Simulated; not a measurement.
**Eu vacancy in EuGa2**

Computed with a plane-wave PAW code (scalar-relativistic, PAW set soft_2): PBEsol, collinear spin, 420 eV cutoff, k-mesh 3×3×3.

The relaxed host crystal (no gap at this level of theory):

```
Eu Ga
1.0
     4.41739    0.00000    0.00000
    -2.20870    3.82558    0.00000
     0.00000    0.00000    3.80876
Eu Ga
1 2
Direct
  0.00000 0.00000 0.00000
  0.33333 0.66667 0.50000
  0.66667 0.33333 0.50000
```

Supercell of 18 atoms, rows of the matrix [[0,0,2],[-1,-2,0],[2,1,0]] times the cell vectors; Eu vacancy at (0.000, 0.000, 0.000) in fractions of the cell above. Atoms are relaxed at the host's cell, from a start shaken by 0.03 Å near the defect. The cell loses 1 of its 6 Eu, so this is a heavily defective crystal.

Task: How does the lattice relax around the defect?

Result: Distances from the empty Eu site (Å), by shell of the perfect crystal:

| shell | perfect crystal | relaxed, charge 0 |
| --- | --- | --- |
| 12 Ga | 3.18 | 3.08 (2.81 to 3.35) |

```json
{"charge": "0", "moment of the cell (μB)": "33.96", "gap of the cell on the mesh (eV)": "0.00"}
```

At charge 0 the unpaired electrons sit on atoms with moments (μB): 5 Eu of 6.66.

No formation energy is given, since most atoms moved, so the host may distort by itself.

Caveats: 4f shell without a U, which puts 4f levels too near the Fermi level; open f or d shells may hold a state above the lowest; most atoms moved far, the host may distort by itself; small supercell, so energies and levels can be off by tenths of an eV; one random start near the defect, so other minima are possible.

Wall-clock times, where recorded: PBEsol single point (18 atoms), 19 s; PBEsol cell relaxation (3 atoms), 32 s; PBEsol relaxation (17 atoms), 9.4 min. They ran on 8 threads of Arm Neoverse V2. Launch command: `dft run input.yaml --threads 8 --pin off --max-ram 14336MiB --backend cpu --events-out ev --progress --plain --runs-dir out`. This isn't a like-for-like benchmark. The machines were shared with other jobs. The program was a development build.
